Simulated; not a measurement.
# La and Gd sharing the La sites of LaNi2

Computed with a plane-wave PAW code (scalar-relativistic, PAW set soft_2): r2SCAN, collinear spin where a start has a moment, 500 eV cutoff, k-mesh 4×4×4.

End member LaNi2, relaxed:

```yaml
crystal:
  lattice:
    - [0.00000, -3.65526, 3.65526]
    - [0.00000, 3.65526, 3.65526]
    - [-7.31052, 0.00000, 0.00000]
  atoms:
    - { symbol: La, position: [0.00000, 0.50000, 0.25000] }
    - { symbol: La, position: [0.50000, 0.00000, 0.75000] }
    - { symbol: La, position: [0.00000, 0.00000, 0.50000] }
    - { symbol: La, position: [0.50000, 0.50000, 0.00000] }
    - { symbol: Ni, position: [0.00000, 0.25000, 0.87500] }
    - { symbol: Ni, position: [0.50000, 0.75000, 0.37500] }
    - { symbol: Ni, position: [0.00000, 0.75000, 0.87500] }
    - { symbol: Ni, position: [0.50000, 0.25000, 0.37500] }
    - { symbol: Ni, position: [0.25000, 0.50000, 0.62500] }
    - { symbol: Ni, position: [0.75000, 0.00000, 0.12500] }
    - { symbol: Ni, position: [0.75000, 0.50000, 0.62500] }
    - { symbol: Ni, position: [0.25000, 0.00000, 0.12500] }
```

The end members, relaxed in this structure: La: 16.28 Å³ an atom; Gd: 15.21 Å³ an atom. The 4 La sites of a small cell are then shared in one or more ways, and cell and atoms relax.

| sites taken | mixing energy (meV a mixed site) | volume (Å³ an atom) | volume over the mean of the ends (%) | moment (μB) |
| --- | --- | --- | --- | --- |
| 2 La, 2 Gd | 16 | 15.69 | -0.3 | 14.6 |
| 1 La, 3 Gd | 19 | 15.46 | -0.1 | 21.5 |
| 3 La, 1 Gd | 19 | 16.00 | -0.1 | 7.3 |

Mixing costs or gains less than 20 meV a site, which is within the noise of k mesh and relaxation, so the sign isn't settled. Ideal mixing entropy is worth up to 18 meV a site at 300 K and 60 meV at 1000 K, so the crystal should mix when hot, while all values are positive, and a gap in mixing near room temperature isn't ruled out. The end members were relaxed in their own small cells and meshes; in the cell and mesh used here they stand at -0.18 and 0.11 GPa, the mixed cells at up to 0.17 GPa, so excess volumes under about 1 % aren't settled.

One relaxed mixed cell (La3GdNi8):

```
mixed
1.0
    -0.0017   -3.6336    3.6336
     0.0006    3.6334    3.6334
    -7.2722   -0.0023    0.0011
La Gd Ni
3 1 8
Direct
  0.9991 0.5029 0.2498
  0.4987 0.0028 0.7513
  0.9991 0.0029 0.5005
  0.4991 0.5028 0.0005
  0.9987 0.2570 0.8787
  0.4990 0.7497 0.3716
  0.9987 0.7482 0.8786
  0.4990 0.2555 0.3715
  0.2518 0.5027 0.6293
  0.7444 0.0026 0.1222
  0.7459 0.5028 0.6293
  0.2531 0.0026 0.1222
```

Caveats: Gd without a U keeps its half-filled shell, but its 4f levels lie too near the Fermi level; a metal with Cr, Mn, Fe, Co or Ni was run without spin, and may be magnetic; open f or d shells may hold a state above the lowest; a small cell repeats its arrangement periodically, so this isn't a truly random crystal; the end members kept the symmetry of the structure while the mixed cells were free to distort, which can lower these; an end member made by putting another element on the site need not exist, and other phases weren't compared.

Wall-clock times, where recorded: r2SCAN single point (2 runs, 12 atoms), 9.9 to 39 s each; r2SCAN cell relaxation (5 runs, 6 to 12 atoms), 13 s to 7.7 min each. They ran on 8 threads of Intel Xeon Platinum 8259CL (Skylake/Cascade Lake). Launch command: `dft run input.yaml --threads 8 --pin off --max-ram 14336MiB --backend cpu --events-out ev --progress --plain --runs-dir out`. The times give a sense of scale, and aren't a controlled comparison. The hosts were shared, so the times are rough. The program was a development build.
